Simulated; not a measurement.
ZrPt: the change of formation energy and pressure with volume per atom

All results are calculated. Plane-wave density functional theory, PAW datasets, Gaussian smearing 0.05 eV: one cell in which all forces lie under 0.002 eV/angstrom; stress (xx yy zz yz xz xy) and pressure positive in compression; site moments are of spin alone; formation energy from the elements run alike, uncorrected.

Cell of the first row (space group Pm-3m, No. 221):
```
ZrPt
1.0
      3.2695     0.0000     0.0000
      0.0000     3.2695     0.0000
      0.0000     0.0000     3.2695
Zr Pt
1 1
Direct
  0.00000 0.00000 0.00000
  0.50000 0.50000 0.50000
```

Settings of every row: paw set soft_2; functional PBEsol; spin treatment none; moment partition spheres; spin axis none; wave cutoff 420 eV; k mesh 10x10x10; SCF start atoms; lower state search light; symmetry use detected.

Atom first moment, atom hubbard u: 0 on all atoms.

Limits: formation energy without spin-orbit coupling on heavy elements.

| row | volume per atom (Å³) | formation energy (eV per atom) | pressure (GPa) |
| --- | --- | --- | --- |
| 1 | 17.476 | -0.901 | 8.20 |
| 2 | 17.84 | ? | ? |
| 3 | 18.18 | -0.919 | 0.24 |
| 4 | 18.204 | -0.919 | 0.00 |
| 5 | 18.314 | -0.9187 | -1.09 |
| 6 | 18.568 | -0.915 | -3.50 |
| 7 | 18.872 | -0.9058 | -6.14 |
| 8 | 18.932 | -0.9034 | -6.64 |

Question: what formation energy and pressure should row 2 give?

Worked fit of formation energy. Take u = (V_r/V)^(2/3) − 1 with V_r = 18.314 Å³ an atom, which is twice the finite (Eulerian) strain; such expansions in the strain, on which the Birch-Murnaghan equation of state is built, carry the rest volume and the bulk modulus. The shown rows have u = 0.03172, 0.00491, 0.00402, 0, -0.00914, -0.01981, -0.02188. Least squares give formation energy = −0.91866 − 0.1855 × u + 23.4 × u² eV per atom; a straight line predicts inner rows, each left out in turn, worse (root mean square 0.0079 against 3.1e-05 eV per atom). All shown rows lie on it to the printed digit. The withheld row has u = 0.01764, so the fit gives −0.91866 − 0.1855 × (0.01764) + 23.4 × (0.01764)² = -0.9147 eV per atom.

The calculation gave -0.9147 eV per atom. The fit meets it to the printed digit.

Worked fit of pressure. Take u = (V_r/V)^(2/3) − 1 with V_r = 18.314 Å³ an atom, which is twice the finite (Eulerian) strain; such expansions in the strain, on which the Birch-Murnaghan equation of state is built, carry the rest volume and the bulk modulus. The shown rows have u = 0.03172, 0.00491, 0.00402, 0, -0.00914, -0.01981, -0.02188. Least squares give pressure = −1.096 + 269.5 × u + 742.6 × u² GPa; a straight line predicts inner rows, each left out in turn, worse (root mean square 0.25 against 0.0058 GPa). The rows lie off it by 0.00, -0.01, 0.00, 0.01, 0.00, 0.00, 0.00. The pressure vanishes at u = 0.0040, or V = 18.2 Å³ an atom, and there the bulk modulus at fixed shape and fractions is B = −V dP/dV = (2/3)(1 + u) dP/du = 184 GPa. The withheld row has u = 0.01764, so the fit gives −1.096 + 269.5 × (0.01764) + 742.6 × (0.01764)² = 3.89 GPa.

The calculation gave 3.89 GPa. The fit meets it to the printed digit.

Timing: 8 timed runs behind this (PBEsol single point; inputs of 2 atoms) took 1.3 to 1.6 s of wall time each (median 1.4 s), on 2 to 4 threads of Arm Neoverse V1 (where recorded). Launch command of the longest: `dft run input.yaml --threads 2 --pin off --max-ram 2662MiB --backend cpu --events-out ev --progress --plain --runs-dir out`. Some hosts were shared, and the program was a development build.
